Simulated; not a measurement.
Computed properties of ZnSe

```
Zn Se
1.0
     4.04748    0.00000    0.00000
    -2.02374    3.50522    0.00000
     0.00000    0.00000    6.64645
Zn Se
2 2
Direct
  0.33333 0.66667 0.00085
  0.66667 0.33333 0.50085
  0.33333 0.66667 0.37515
  0.66667 0.33333 0.87515
```

Atoms are numbered in the order listed.

The cell was built from the wurtzite type and relaxed in the same program, and has space group P6_3mc; it needn't be a known or the stable phase.

Levels of theory: DFT, PBE, all-electron LAPW, scalar-relativistic; DFT, PBE, PAW with the program's default frozen-core files, scalar-relativistic; DFT, PBE, all-electron PAW with datasets made for the crystal, scalar-relativistic.

For LAPW: a Γ-centred 12×12×6 k mesh, Fermi–Dirac smearing of 0.05 eV, basis error target 1 meV/atom, no spin polarisation. PAW takes a cutoff of 420 eV at this cell. The crystal-made all-electron datasets (AE datasets) take a cutoff of 220 eV at this cell. The runs share mesh, smearing and spin set-up. Values come from LAPW unless marked.

```yaml
Volume_per_atom: 159.1 bohr³
Pressure_at_this_cell: 0.03 GPa
```

(1) Give the computed value. Field gradients Vzz (crystal-made datasets).

(2) Bader charges (from the PAW run): what does the calculation give?

(3) Löwdin charges (with 0.41 e of the cell spilling out of the atomic basis, so their sizes and signs hang on that basis): what does the calculation give?

(4) Give the computed value. Band gap.

Answers

(1) Zn1 0.07 (η = 0.00), Se3 0.60 (η = 0.00) in 10²¹ V/m².

(2) Zn1 +0.75, Se3 -0.75 e.

(3) Zn1 1.21, Se3 -1.01 e.

(4) 1.19 eV, direct at Γ.

Timing: 3 timed runs behind this (inputs of 4 atoms) took 72 s to 4.7 min of wall time each, on one thread of Arm Neoverse V1. Launch command: `dft run input.yaml --threads 1 --pin off --max-ram 3072MiB --backend cpu --events-out ev --progress --plain --runs-dir out`. The hosts were shared, so the times are rough. The program was a development build.
